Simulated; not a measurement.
Computed with DFT PBE, scalar-relativistic, plane waves, PAW. Settings: cutoff 420 eV, Γ-centred meshes spaced at most about 0.3 Å⁻¹, and about 0.25 Å⁻¹ or finer for metals (2π included), Gaussian smearing. No spin polarisation.

Each guess is relaxed in cell and atoms at zero pressure, on a coarse mesh first where it starts far from rest and then on a converged one. The steps can't lower the symmetry of the start, but it can rise. Energies are static (0 K, no zero-point motion).

Two unrelaxed guesses for Sc2B3:

Guess 1.

Space group P3m1 (No. 156). a = 3.846 Å, b = 3.846 Å, c = 4.384 Å, α = 90.00°, β = 90.00°, γ = 120.00°
```json
{"atom": "Sc", "site": "1b", "symmetry": "3m.", "x": "0.3333", "y": "0.6667", "z": "0.1487"}
{"atom": "Sc", "site": "1a", "symmetry": "3m.", "x": "0.0000", "y": "0.0000", "z": "0.4653"}
{"atom": "B", "site": "3d", "symmetry": ".m.", "x": "0.8491", "y": "0.1509", "z": "0.9569"}
```

Guess 2.

Space group P-6m2 (No. 187). a = 3.709 Å, b = 3.709 Å, c = 4.600 Å, α = 90.00°, β = 90.00°, γ = 120.00°
```tsv
atom	site	symmetry	x	y	z
Sc	1a	-6m2	0.0000	0.0000	0.0000
Sc	1d	-6m2	0.3333	0.6667	0.5000
B	2i	3m.	0.6667	0.3333	0.2423
B	1b	-6m2	0.0000	0.0000	0.5000
```

Question: Which guess leads to the lower structure, and by how much?

Answer: Guess 1 ends lower, by 140 meV/atom. Guess 1: P3m1 at 11.2 Å³/atom → P3m1 at 13.9 Å³/atom; Guess 2: P-6m2 at 11.0 Å³/atom → P-6m2 at 12.7 Å³/atom. Counting B atoms around Sc (those within 1.25 times the shortest such distance or 1.15 times the sum of covalent radii, 1.27 where that leaves under three; a plus sign parts nearer from farther groups; a slash parts the counts of unlike sites), the end of guess 1 has Sc 3/6 and the end of guess 2 has Sc 8/3+6. The end of guess 1 holds B–B nets (shortest 1.71 Å); the end of guess 2 holds B–B pairs (shortest 1.69 Å). End of guess 1. Conventional cell: a = 3.420 Å, c = 6.872 Å. Around Sc on its first site lie 6 B at 2.50 Å; Sc on its second site is surrounded by 3 B at 2.61 Å; B has 4 B at 1.71 Å and 3 Sc at 2.50–2.61 Å. End of guess 2. Conventional cell: a = 3.931 Å, c = 4.735 Å. Sc on its first site is surrounded by 8 B at 2.37–2.42 Å; Sc on its second site has 3 B at 2.27 Å and 6 B at 2.73 Å; B on a site of symmetry 3m is surrounded by 1 B at 1.69 Å, 3 Sc at 2.42 Å, 3 Sc at 2.73 Å and 3 B at 2.73 Å; 1 more site not described.

Ends held by symmetry can be saddle points. Neither end is the lowest form computed: that has space group R-3m (No. 166) and lies 0.44 eV/atom below the better end. Some candidate types were left out of the draw beforehand, so a known form may be missing.
